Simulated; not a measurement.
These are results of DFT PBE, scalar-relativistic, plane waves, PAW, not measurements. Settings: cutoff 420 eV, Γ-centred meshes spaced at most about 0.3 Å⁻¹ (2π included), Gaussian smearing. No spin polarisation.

Each guess is relaxed in cell and atoms at zero pressure, on a coarse mesh first where it starts far from rest and then on a converged one. The steps can't lower the symmetry of the start, but it can rise. Energies are static (0 K, no zero-point motion).

Two unrelaxed guesses for Mg2CdSe3:

A.

```yaml
crystal:
  lattice:
    - [4.06759, 0.00000, 0.00000]
    - [-2.03380, 3.52264, 0.00000]
    - [0.00000, 0.00000, 9.96352]
  atoms:
    - { symbol: Mg, position: [0.66667, 0.33333, 0.16667] }
    - { symbol: Mg, position: [0.33333, 0.66667, 0.83333] }
    - { symbol: Cd, position: [0.00000, 0.00000, 0.50000] }
    - { symbol: Se, position: [0.66667, 0.33333, 0.66667] }
    - { symbol: Se, position: [0.00000, 0.00000, 0.00000] }
    - { symbol: Se, position: [0.33333, 0.66667, 0.33333] }
```

B.

```yaml
crystal:
  lattice:
    - [4.08283, 0.00000, 0.00000]
    - [-2.04142, 3.53584, 0.00000]
    - [0.00000, 0.00000, 19.77855]
  atoms:
    - { symbol: Mg, position: [0.66667, 0.33333, 0.16610] }
    - { symbol: Mg, position: [0.66667, 0.33333, 0.83277] }
    - { symbol: Mg, position: [0.33333, 0.66667, 0.33277] }
    - { symbol: Mg, position: [0.33333, 0.66667, 0.66610] }
    - { symbol: Cd, position: [0.66667, 0.33333, 0.49944] }
    - { symbol: Cd, position: [0.33333, 0.66667, 0.99944] }
    - { symbol: Se, position: [0.66667, 0.33333, 0.29223] }
    - { symbol: Se, position: [0.66667, 0.33333, 0.62556] }
    - { symbol: Se, position: [0.66667, 0.33333, 0.95890] }
    - { symbol: Se, position: [0.33333, 0.66667, 0.12556] }
    - { symbol: Se, position: [0.33333, 0.66667, 0.45890] }
    - { symbol: Se, position: [0.33333, 0.66667, 0.79223] }
```

Question: Which guess leads to the lower structure, and by how much?

Answer: B ends lower, by 71 meV/atom. A: P-3m1 at 23.8 Å³/atom → P-3m1 at 21.9 Å³/atom; B: P6_3mc at 23.8 Å³/atom → P6_3mc at 27.9 Å³/atom. Counting Se atoms around Cd and Mg (those within 1.25 times the shortest such distance or 1.15 times the sum of covalent radii, 1.27 where that leaves under three), the end of A has Mg 6, Cd 6 and the end of B has Mg 4, Cd 4. End of A. Conventional cell: a = 3.954 Å, c = 9.686 Å. Mg has 6 Se at 2.77 Å; Cd has 6 Se at 2.85 Å; Se on a site of symmetry 3m is surrounded by 3 Mg at 2.77 Å and 3 Cd at 2.85 Å; 1 more site not described. End of B. Conventional cell: a = 4.301 Å, c = 20.877 Å. Mg on its first site is surrounded by 4 Se at 2.60–2.61 Å; around Cd lie 4 Se at 2.66–2.68 Å; Se on its first site is surrounded by 4 Mg at 2.60–2.61 Å; 3 more sites not described.

Shaken at random and relaxed again, the end of A came back. Shaken at random and relaxed again, the end of B came back.
